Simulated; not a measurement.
Level of theory: DFT PBE, scalar-relativistic, plane waves, PAW. All cells share a 420 eV cutoff and Γ-centred k meshes spaced about 0.3 Å⁻¹ or finer (0.25 for metals, 2π included). No spin polarisation in the final relaxations.

Each of these unrelaxed guesses is relaxed in cell and atoms within its symmetry. A guess keeps its type if space group and coordination stay and the shape of the cell changes little (axis ratios within about 15 %, angles within 6°); the volume may change.

1. MgCl4

```cif
data_structure
_symmetry_space_group_name_H-M 'Immm'
_symmetry_Int_Tables_number 71
_cell_length_a 4.8659
_cell_length_b 4.8909
_cell_length_c 12.5413
_cell_angle_alpha 90.000
_cell_angle_beta 90.000
_cell_angle_gamma 90.000
_cell_volume 298.47
loop_
_atom_site_label
_atom_site_type_symbol
_atom_site_symmetry_multiplicity
_atom_site_Wyckoff_symbol
_atom_site_fract_x
_atom_site_fract_y
_atom_site_fract_z
_atom_site_occupancy
Mg1 Mg 2 a 0.00000 0.00000 0.00000 1
Cl1 Cl 4 i 0.00000 0.00000 0.61493 1
Cl2 Cl 4 j 0.00000 0.50000 0.74943 1
```

2. MgZnS

```cif
data_structure
_symmetry_space_group_name_H-M 'Cmcm'
_symmetry_Int_Tables_number 63
_cell_length_a 3.8542
_cell_length_b 15.3569
_cell_length_c 3.6521
_cell_angle_alpha 90.000
_cell_angle_beta 90.000
_cell_angle_gamma 90.000
_cell_volume 216.16
loop_
_atom_site_label
_atom_site_type_symbol
_atom_site_symmetry_multiplicity
_atom_site_Wyckoff_symbol
_atom_site_fract_x
_atom_site_fract_y
_atom_site_fract_z
_atom_site_occupancy
Mg1 Mg 4 c 0.50000 0.09626 0.25000 1
Zn1 Zn 4 c 0.50000 0.45151 0.25000 1
S1 S 4 c 0.00000 0.24168 0.25000 1
```

3. ZnSn2N2

```cif
data_structure
_symmetry_space_group_name_H-M 'Cmmm'
_symmetry_Int_Tables_number 65
_cell_length_a 4.8928
_cell_length_b 9.8875
_cell_length_c 4.5052
_cell_angle_alpha 90.000
_cell_angle_beta 90.000
_cell_angle_gamma 90.000
_cell_volume 217.95
loop_
_atom_site_label
_atom_site_type_symbol
_atom_site_symmetry_multiplicity
_atom_site_Wyckoff_symbol
_atom_site_fract_x
_atom_site_fract_y
_atom_site_fract_z
_atom_site_occupancy
Zn1 Zn 2 b 0.50000 0.00000 0.00000 1
Sn1 Sn 4 i 0.00000 0.27351 0.00000 1
N1 N 4 g 0.82763 0.00000 0.00000 1
```

4. SiSn7

```cif
data_structure
_symmetry_space_group_name_H-M 'P-4m2'
_symmetry_Int_Tables_number 115
_cell_length_a 5.7000
_cell_length_b 5.7000
_cell_length_c 6.2000
_cell_angle_alpha 90.000
_cell_angle_beta 90.000
_cell_angle_gamma 90.000
_cell_volume 201.44
loop_
_atom_site_label
_atom_site_type_symbol
_atom_site_symmetry_multiplicity
_atom_site_Wyckoff_symbol
_atom_site_fract_x
_atom_site_fract_y
_atom_site_fract_z
_atom_site_occupancy
Si1 Si 1 a 0.00000 0.00000 0.00000 1
Sn1 Sn 2 g 0.50000 0.00000 0.87500 1
Sn2 Sn 2 f 0.50000 0.50000 0.75000 1
Sn3 Sn 2 g 0.50000 0.00000 0.37500 1
Sn4 Sn 1 d 0.00000 0.00000 0.50000 1
```

Question: Which guesses survive the relaxation?

Answer: Guess 4 keeps its type.

| guess | kept | start group | end group | V start (Å³/atom) | V end | b/a and c/a, end over start | nearest neighbours start | nearest neighbours end |
| --- | --- | --- | --- | --- | --- | --- | --- | --- |
| 1 | no | Immm | Immm | 29.8 | 35.9 | 2.37, 1.31 | Cl 4/5, Mg 16 | Cl 1/2, Mg 4 |
| 2 | no | Cmcm | Cmcm | 18.0 | 18.7 | 0.84, 1.50 | Mg 10, S 6, Zn 2 | Mg 4, S 6, Zn 4 |
| 3 | no | Cmmm | Cmmm | 21.8 | 24.5 | 0.99, 0.52 | N 2, Sn 3, Zn 2 | N 1, Sn 3, Zn 6 |
| 4 | yes | P-4m2 | P-4m2 | 25.2 | 27.0 | 1.00, 1.01 | Si 6, Sn 6 | Si 6, Sn 6 |

Neighbours count within 15 % of an atom's shortest distance; end groups are read at 0.02 Å (0.05 Å in metals).

No dispersion correction is applied, so the spacing and binding between layers, chains or molecules are poorly described (MgCl4 Immm). Cells relaxed within their symmetry can be saddle points.

In counts of neighbours, a slash parts the counts of unlike sites.

Run times: 8 of the runs behind this (inputs of 5 to 8 atoms; 2 unconverged or failed) lasted 21 s to 3.9 min of wall time each (median 46 s), on one thread of various AMD EPYC and Intel Xeon processors. Launch command: `dft run input.yaml --threads 1 --pin off --max-ram 2560MiB --backend cpu --events-out ev --progress --plain --runs-dir out`. The hosts were shared, and the program was a development build.
